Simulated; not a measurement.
**La2Ta2O: from a guess to a relaxed structure**

The calculation used DFT PBE, scalar-relativistic, plane waves, PAW. Cutoff 420 eV, Gaussian smearing, Γ-centred meshes. Cell and atoms relax first on a coarse mesh, the cell is then made exact in the group found at 0.06 to 0.08 Å, and last on a converged mesh; the steps can't lower the symmetry of their start. No spin polarisation.

This trial cell of La2Ta2O was written down by chemical analogy (P-3m1, No. 164). Its size is a guess.

```cif
data_structure
_symmetry_space_group_name_H-M 'P-3m1'
_symmetry_Int_Tables_number 164
_cell_length_a 3.6000
_cell_length_b 3.6000
_cell_length_c 27.0000
_cell_angle_alpha 90.000
_cell_angle_beta 90.000
_cell_angle_gamma 120.000
_cell_volume 303.04
loop_
_atom_site_label
_atom_site_type_symbol
_atom_site_symmetry_multiplicity
_atom_site_Wyckoff_symbol
_atom_site_fract_x
_atom_site_fract_y
_atom_site_fract_z
_atom_site_occupancy
La1 La 2 d 0.66667 0.33333 0.94400 1
La2 La 2 d 0.33333 0.66667 0.82900 1
La3 La 2 c 0.00000 0.00000 0.72600 1
Ta1 Ta 2 c 0.00000 0.00000 0.41100 1
Ta2 Ta 2 d 0.66667 0.33333 0.47000 1
Ta3 Ta 2 d 0.33333 0.66667 0.35200 1
O1 O 2 d 0.33333 0.66667 0.91900 1
O2 O 1 a 0.00000 0.00000 0.00000 1
```

Energies over the elements count from the elements' standard structures at the same level (O₂ as a molecule), with no fitted energy shifts.

Q: What does it relax into?

A: The symmetry stays P-3m1 (No. 164). The volume per atom grows by 10.0 %, from 20.2 to 22.2 Å³. The shortest distance goes from 2.19 Å (La–O) to 2.29 Å (La–O). The ratio c/a of the conventional cell changes by a factor of 1.24. Conventional cell: a = 3.462 Å, c = 32.101 Å. La on its first site has 6 O at 2.41–2.55 Å, 6 La at 3.46 Å, 3 La at 3.74 Å and 3 La at 4.15 Å; La on its second site has 1 O at 2.29 Å, 6 La at 3.46 Å, 3 La at 3.85 Å, 6 O at 4.15 Å and 3 La at 4.15 Å; La on its third site has 3 Ta at 3.23 Å, 6 La at 3.46 Å and 3 La at 3.85 Å; Ta on its first site has 6 Ta at 2.79–2.86 Å and 6 Ta at 3.46 Å; O on a site of symmetry 3m has 4 La at 2.29–2.41 Å; 3 more sites not described.

```
La Ta O
1.0
     3.46211    0.00000    0.00000
    -1.73106    2.99828    0.00000
     0.00000    0.00000   32.10139
La Ta O
6 6 3
Direct
  0.66667 0.33333 0.95073
  0.33333 0.66667 0.83738
  0.33333 0.66667 0.04927
  0.66667 0.33333 0.16262
  0.00000 0.00000 0.73503
  0.00000 0.00000 0.26497
  0.00000 0.00000 0.40474
  0.66667 0.33333 0.46839
  0.33333 0.66667 0.34408
  0.00000 0.00000 0.59526
  0.33333 0.66667 0.53161
  0.66667 0.33333 0.65592
  0.33333 0.66667 0.90858
  0.66667 0.33333 0.09142
  0.00000 0.00000 0.00000
```

Q: Give its energy and gap.

A: The energy over the elements is −0.72 eV/atom. The gap on the 12×12×1 mesh of the 15-atom cell is 0 eV (a metal).

The last run used Gaussian smearing of 0.10 eV. These runs have no spin–orbit coupling, which can matter for Ta. Symmetry constrained the relaxation, so the result can be a saddle point. Another cell of the same search, in P4/nmm, lies 110 meV/atom lower, so this cell isn't the stable form at this level.

Wall times, where recorded: PBE single point (2 runs, 15 atoms), 73 s each; PBE cell relaxation (3 runs, 10 to 15 atoms), 3 to 4.9 min each. They ran on one thread of Intel Xeon Platinum 8259CL (Skylake/Cascade Lake). Launch command: `dft run input.yaml --threads 1 --pin off --max-ram 2560MiB --backend cpu --events-out ev --progress --plain --runs-dir out`. This isn't a like-for-like benchmark. The hosts were shared with other jobs. The program was a development build.
